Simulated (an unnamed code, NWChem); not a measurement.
# Computed against measured: dipole moment

8 molecules with two or more fluorines; the dipole moment in D, computed less measured. Shapes, held fixed at every level: PBE0-D4/def2-TZVP. No vibrational averaging. Dipoles are compared by magnitude; molecules under 1 D, whose direction can flip, are left out. Programs: unnamed code, NWChem 7.3.0. A level may come from different programs for different species; with the same settings they agree closely. Measured values: NIST CCCBDB.

Levels: A = PBE-D4/def2-TZVPP; B = PBE0/def2-SVP; C = wB97M-V/def2-TZVPP.

| molecule | measured | A | B | C |
| --- | --- | --- | --- | --- |
| AsF3 (arsenic trifluoride) | 2.59 | -0.32 | -0.13 | -0.06 |
| PF3 (phosphorus trifluoride) | 1.03 | -0.19 | +0.07 | +0.04 |
| CH2F2 (difluoromethane) | 1.97 | -0.25 | -0.11 | -0.11 |
| CHF3 (trifluoromethane) | 1.65 | -0.22 | -0.11 | -0.09 |
| SO2F2 (sulfuryl fluoride) | 1.12 | -0.01 | -0.08 | +0.04 |
| C2H2F2 (vinylidene fluoride) | 1.38 | -0.39 | -0.31 | -0.24 |
| C2H3F3 (1,1,1-trifluoroethane) | 2.32 | -0.18 | -0.11 | -0.04 |
| C2H4F2 (1,1-difluoroethane) | 2.27 | -0.22 | -0.13 | -0.08 |

Problem. Which level does best on this set, which worst, and which err to one side?

Solution. 
| level | kind | mean error | mean absolute error | worst case |
| --- | --- | --- | --- | --- |
| PBE-D4/def2-TZVPP | GGA | -0.223 | 0.223 | C2H2F2 |
| PBE0/def2-SVP | global hybrid | -0.114 | 0.131 | C2H2F2 |
| wB97M-V/def2-TZVPP | range-separated hybrid | -0.067 | 0.087 | C2H2F2 |

On this set wB97M-V/def2-TZVPP has the smallest mean absolute error and PBE-D4/def2-TZVPP the largest. PBE-D4/def2-TZVPP is too low in 8 of 8; PBE0/def2-SVP is too low in 7 of 8; wB97M-V/def2-TZVPP is too low in 6 of 8. The levels differ in basis as well as in method. Relativity is left out for As. The set is small.

Time and hardware: PBE-D4/def2-TZVPP single point in the unnamed code (8 runs), 0.5 to 2.6 s each on 2 to 4 threads; PBE0-D4/def2-TZVP vibrational analysis in the unnamed code (8 runs), 7 to 87 s each on 2 to 4 threads. Some hosts were shared, so the times are rough. The unnamed code was a development build.
